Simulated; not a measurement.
Input

```yaml
crystal:
  lattice:
    - [-1.5221573212, 1.5221573212, 1.5221573212]
    - [1.5221573212, -1.5221573212, 1.5221573212]
    - [1.5221573212, 1.5221573212, -1.5221573212]
  atoms:
    - { symbol: Pd, position: [0.0, 0.0, 0.0] }
hamiltonian:
  xc: pbesol
  pseudopotentials:
    kind: paw
    paw:
      Pd: "pseudopotentials/Pd.paw"
basis:
  ecutwfc: 420
  fft_grid_basis: typed
kpoints:
  mp_grid: { grid: [16, 16, 16], shift: [0, 0, 0] }
magnetization:
  spin_polarized: false
scf:
  occupations: { method: fermi_dirac, width: 0.1 }
  lower_state_search: "off"
output:
  stress: true
```

and its output:

```
Warning: the record states the generating functional pbe (its physics header spells it `PBE`), which answers neither for hamiltonian.xc's functional nor for the pbesol family's — results may be inconsistent (PPs are generated against a specific XC)
Engine: dft, aarch64-unknown-linux-gnu
Pseudopotentials: kind: paw
Pseudopotential: Pd, paw, valence charge 18, recommended cutoff 420 eV (normal) 
Functional definition: PBEsol
  exchange = pbesol_x
  correlation = pbesol_c
Crystal: 1 atoms, lattice volume = 14.107 Å³
Basis set: ecut = 420 eV, 249 PW (Γ)
Bands: 13, of which v1, the nominal top of the filled ones, is band 9 counted from 1 (8 counted from 0)
Symmetry: 48 space group operations
Space group: Im-3m (ITA 229), of the structure as read, at distance tolerance 2.4e-5 Å
k-points: 145 of 4096
Non-local potential: Pd, projectors of the file, l = 0: 2, l = 1: 2, l = 2: 2, l = 3: 1
PAW form: soft (Blöchl's): semilocal exchange-correlation on the pseudo side does not see the compensation charge
PAW frozen core: Pd, regenerated for the run's functional, and the local potential with it (the file was generated under x = pbe(κ = 0.804, μ = 0.2195149727645171), c = pbe(β = 0.06672455060314922))
PAW one-centre angular grid: Pd, 590 points (default); XC on 64 Gauss nodes
Initial density: superposition of atomic densities (neutral atoms: chi_scale 0, normalization atom), corrected by the library's trained network
Initial wavefunctions: pseudopotential atomic-orbital guess
Functional: x = pbesol(κ = 0.804, μ = 0.12345679012345678), c = pbesol(β = 0.046)
SCF iter   1: F=—  HF=-6906.597776 eV  |F-HF|=—  |Δ(HF+E_count)|=         —  Δρ=1.02e-2  dr2=8.93e-3  ethr=1.77e-3  ⟨swp⟩=5.0  Hψ=10783  notcnv=0
SCF iter   2: F=—  HF=-6906.595783 eV  |F-HF|=—  |Δ(HF+E_count)|=   1.99e-3  Δρ=4.92e-3  dr2=1.79e-3  ethr=4.96e-5  ⟨swp⟩=2.6  Hψ=4048  notcnv=0
SCF iter   3: F=—  HF=-6906.595271 eV  |F-HF|=—  |Δ(HF+E_count)|=   5.12e-4  Δρ=2.20e-3  dr2=9.72e-5  ethr=9.95e-6  ⟨swp⟩=2.2  Hψ=2639  notcnv=0
SCF iter   4: F=—  HF=-6906.595270 eV  |F-HF|=—  |Δ(HF+E_count)|=   9.51e-7  Δρ=1.16e-4  dr2=4.12e-7  ethr=5.40e-7  ⟨swp⟩=1.0  Hψ=1885  notcnv=0
iter 5 did not close the SCF: its close was put off for the readings that it lacked (scf_convergence_deferred on its scf_iter line)
SCF iter   5: F=-6906.595271 eV  HF=-6906.595271 eV  |F-HF|=8.52e-9  |Δ(HF+E_count)|=   2.91e-7  Δρ=1.94e-5  dr2=1.39e-8  ethr=2.29e-9  ⟨swp⟩=2.7  Hψ=3152  notcnv=0
SCF iter   6: F=-6906.595271 eV  HF=-6906.595271 eV  |F-HF|=1.16e-10  |Δ(HF+E_count)|=   9.42e-9  Δρ=1.95e-6  dr2=1.82e-10  ethr=7.71e-11  ⟨swp⟩=1.1  Hψ=5651  notcnv=0
SCF 1 converged in 6 iterations: F = -6906.595271 eV  dr2 = 1.82e-10
SCF converged after 6 iterations
Free energy (F): -6906.595271 eV
Harris-Foulkes:  -6906.595271 eV  (|F-HF|=1.16e-10)
Internal energy: -6906.555594 eV  (E = F + TS)
E sigma→0 (E₀):  -6906.575432 eV
Entropy (-TS):   -0.039677 eV (-39.677 meV/atom)
Fermi energy:    20.882141 eV
--- Per-component energies (eV) ---
  E_band       = -119.542397
  E_kinetic    = 514.950512
  E_local      = -1686.575747  (includes V_loc(G=0)·N_el)
  E_nonlocal   = 219.366289
  E_hartree    = 687.252156
  E_xc         = -168.239252
  E_vxc        = -211.917911  (∫ρ·V_xc dr)
  E_paw        = -3685.006062  (= ΣΔE_a)
  E_vpaw       = -329.869516  (= ΣTr[D̂ρ^β])
  E_aug_tail   = 0.000218  (compensation charges beyond the density's cutoff)
  E_ewald      = -2788.606231
  E_core_change = 0.302524  (= ΣΔE_core)
  E_smearing   = -0.039677  (= −TS)
  E_closure    = 0.000000  (closes the sum)
  Σ components = -6906.595271   (vs F -6906.595271, Δ=0.00e0)
--- Stress (GPa, compression-positive) ---
        8.977064      -0.000000      -0.000000
        0.000000       8.977064       0.000000
       -0.000000       0.000000       8.977064
  P = ⅓ Tr σ = 8.9771 GPa (89.771 kbar)
```

Launched by

```sh
dft run input.yaml --threads 2 --pin off --max-ram 5120MiB --backend cpu --events-out ev --progress --plain --runs-dir out
```

On 2 threads of Arm Neoverse V1 (shared host) this took about 0.95 s of wall time and 1.7 s of CPU time.
